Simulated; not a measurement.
# ZnCd3S4 (P3m1)

All numbers below come from DFT PBE, scalar-relativistic, plane waves, PAW.

Plane waves to 420 eV, a k mesh through Γ of 12×12×2 on the computed 8-atom cell and Gaussian smearing (0.02 eV); no spin polarisation.

The structure is relaxed at this level of theory with its symmetry kept, and needn't be the ground state of this composition.

```cif
data_structure
_symmetry_space_group_name_H-M 'P3m1'
_symmetry_Int_Tables_number 156
_cell_length_a 4.0987
_cell_length_b 4.0987
_cell_length_c 13.4891
_cell_angle_alpha 90.000
_cell_angle_beta 90.000
_cell_angle_gamma 120.000
_cell_volume 196.25
loop_
_atom_site_label
_atom_site_type_symbol
_atom_site_symmetry_multiplicity
_atom_site_Wyckoff_symbol
_atom_site_fract_x
_atom_site_fract_y
_atom_site_fract_z
_atom_site_occupancy
Zn1 Zn 1 b 0.33333 0.66667 0.25009 1
Cd1 Cd 1 a 0.00000 0.00000 0.00949 1
Cd2 Cd 1 a 0.00000 0.00000 0.49267 1
Cd3 Cd 1 c 0.66667 0.33333 0.75106 1
S1 S 1 a 0.00000 0.00000 0.19959 1
S2 S 1 a 0.00000 0.00000 0.68204 1
S3 S 1 b 0.33333 0.66667 0.42461 1
S4 S 1 c 0.66667 0.33333 0.94046 1
```

(1) Formation energy from the elements' standard states (uncorrected)?

(2) Kohn–Sham band gap?

(3) Orbital (Löwdin) character of the top 1 eV of the valence band?

(4) Orbital (Löwdin) character of the lowest 1 eV of the conduction band?

(5) Electron masses at the edge by direction of the standard setting (m_e; one valley, along these axes only; no spin-orbit coupling)?

(6) Hole masses at the edge by direction of the standard setting (m_e; one valley, along these axes only; no spin-orbit coupling)?

(7) Electronic dielectric constant xx, yy, zz (independent particles)?

(8) Bader charge by site (e)?

Answers

(1) -0.676 eV/atom.

(2) 1.15 eV, direct at Γ.

(3) S 3p 90 %.

(4) Cd 5s 40 %, S 3p 21 %, S 3s 20 %, Zn 4s 16 %.

(5) x: 0.13; y: 0.13; z: 0.13.

(6) x: 1.7, 0.14; y: 1.7, 0.14; z: 1.9, 1.9.

(7) 6.4, 6.4, 6.6.

(8) Zn (1 in the cell) 0.90, Cd (1 in the cell) 0.85, Cd (1 in the cell) 0.86, Cd (1 in the cell) 0.85, S (1 in the cell) -0.89, S (1 in the cell) -0.86, S (1 in the cell) -0.86, S (1 in the cell) -0.86.

The cell was found from a structure generator's guess, not taken from experiment. Kohn–Sham gaps at this level usually fall short of measured ones. Löwdin shares on free-atom orbitals overweight diffuse shells in the empty bands.

Wall time of the runs with 8 atoms in the input, where recorded: PBE cell relaxation, 22 s; PBE single point, 87 s. They ran on 4 threads of Arm Neoverse V2. Launch command: `dft run input.yaml --threads 4 --pin off --max-ram 8192MiB --backend cpu --events-out ev --progress --plain --runs-dir out`. The times give a sense of scale, and aren't a controlled comparison. The hosts were shared, so the times are rough. The program was a development build.
